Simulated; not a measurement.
Theory: DFT PBE, scalar-relativistic, plane waves, PAW. Settings: cutoff 420 eV, Γ-centred meshes spaced at most about 0.3 Å⁻¹, and about 0.25 Å⁻¹ or finer for metals (2π included), Gaussian smearing. No spin polarisation.

Temperature and zero-point effects are left out.

Two forms of SiGe3Ru2 were relaxed alike.

A. Space group P6_3/mmc (No. 194), hexagonal, a = 6.060 Å, c = 6.981 Å. Si is surrounded by 6 Ge at 3.04 Å and 2 Si at 3.49 Å; Ge has 4 Ru at 2.44–2.55 Å, 2 Ge at 2.67 Å and 2 Si at 3.04 Å; around Ru lie 6 Ge at 2.44–2.55 Å and 1 Ru at 2.93 Å.

B. Space group P6/mmm (No. 191), hexagonal, a = 5.479 Å, c = 3.952 Å. Si is surrounded by 6 Ru at 3.16 Å and 12 Ge at 3.38 Å; Ge is surrounded by 4 Ru at 2.53 Å, 4 Ge at 2.74 Å and 4 Si at 3.38 Å; Ru is surrounded by 6 Ge at 2.53 Å, 3 Si at 3.16 Å and 3 Ru at 3.16 Å.

Question: Which would you expect to be lower, and how large is the difference?

Answer: B is lower, by 80 meV/atom. A has space group P6_3/mmc (No. 194), 18.5 Å³/atom and no gap on its mesh; B has space group P6/mmm (No. 191), 17.1 Å³/atom and no gap. The shortest distance is 2.44 Å (Ge–Ru) in A and 2.53 Å (Ge–Ru) in B. The denser one is the lower, and pressure would at first widen the difference. Even the lower one lies +0.37 eV/atom against the reference forms of the elements (uncorrected), so neither is stable at this level. Both come from invented guesses. The lowest form computed isn't among them: it has space group P-4m2 (No. 115), 15.6 Å³/atom and lies 0.51 eV/atom below the best shown.

Cells relaxed within their symmetry can be saddle points. Some structure types and database cells were kept out of the candidates from the start, so a known form may be missing.
